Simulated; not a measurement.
The calculation used DFT PBE, scalar-relativistic, plane waves, PAW, and for the lanthanide a 4f-in-core norm-conserving potential. Cutoff 770 eV, Γ-centred meshes of about 0.25 Å⁻¹ or finer for metals and 0.3 Å⁻¹ for insulators (2π included), Gaussian smearing. No spin polarisation.

Temperature and zero-point effects are left out.

Two forms of ErBe were relaxed alike.

A.

```cif
data_structure
_symmetry_space_group_name_H-M 'Pm-3m'
_symmetry_Int_Tables_number 221
_cell_length_a 3.3689
_cell_length_b 3.3689
_cell_length_c 3.3689
_cell_angle_alpha 90.000
_cell_angle_beta 90.000
_cell_angle_gamma 90.000
_cell_volume 38.23
loop_
_atom_site_label
_atom_site_type_symbol
_atom_site_symmetry_multiplicity
_atom_site_Wyckoff_symbol
_atom_site_fract_x
_atom_site_fract_y
_atom_site_fract_z
_atom_site_occupancy
Er1 Er 1 b 0.50000 0.50000 0.50000 1
Be1 Be 1 a 0.00000 0.00000 0.00000 1
```

B.

```cif
data_structure
_symmetry_space_group_name_H-M 'P6_3/mmc'
_symmetry_Int_Tables_number 194
_cell_length_a 3.6322
_cell_length_b 3.6322
_cell_length_c 7.5027
_cell_angle_alpha 90.000
_cell_angle_beta 90.000
_cell_angle_gamma 120.000
_cell_volume 85.72
loop_
_atom_site_label
_atom_site_type_symbol
_atom_site_symmetry_multiplicity
_atom_site_Wyckoff_symbol
_atom_site_fract_x
_atom_site_fract_y
_atom_site_fract_z
_atom_site_occupancy
Er1 Er 2 c 0.33333 0.66667 0.25000 1
Be1 Be 2 a 0.00000 0.00000 0.00000 1
```

**Question.** Which is lower in energy, and by how much?

**Answer.** A is lower, by 0.31 eV/atom. A has the caesium chloride type, space group Pm-3m (No. 221), 19.1 Å³/atom and no gap on its mesh; B has space group P6_3/mmc (No. 194), 21.4 Å³/atom and no gap. Counting all near atoms (those within 1.25 times the shortest distance at each site; a plus sign parts nearer from farther groups), A has Er 8+6, Be 8+6 and B has Er 6, Be 6. The denser one is the lower, and pressure would at first widen the difference. Even the lower one lies +0.09 eV/atom against the reference forms of the elements (uncorrected), so neither is stable at this level. Both come from trial cells of a structure search.

With atoms moved at random, A came back. B had no clear such test and can be a saddle point.

The lanthanide is trivalent by construction, without f bands, f moments or other valences.

Wall time of the runs, where recorded: PBE cell relaxation (2 runs, 2 to 4 atoms), 76 s to 6.3 min each on one thread; PBE phonon run, 33 min on 3 threads. They ran on Intel Xeon at 2.5 GHz (Skylake/Cascade Lake). Launch command of the longest: `dft run input.yaml --threads 3 --pin off --max-ram 8448MiB --backend cpu --events-out ev --progress --plain --runs-dir out`. The times give a sense of scale, and aren't a controlled comparison. The hosts were shared, and the program was a development build.
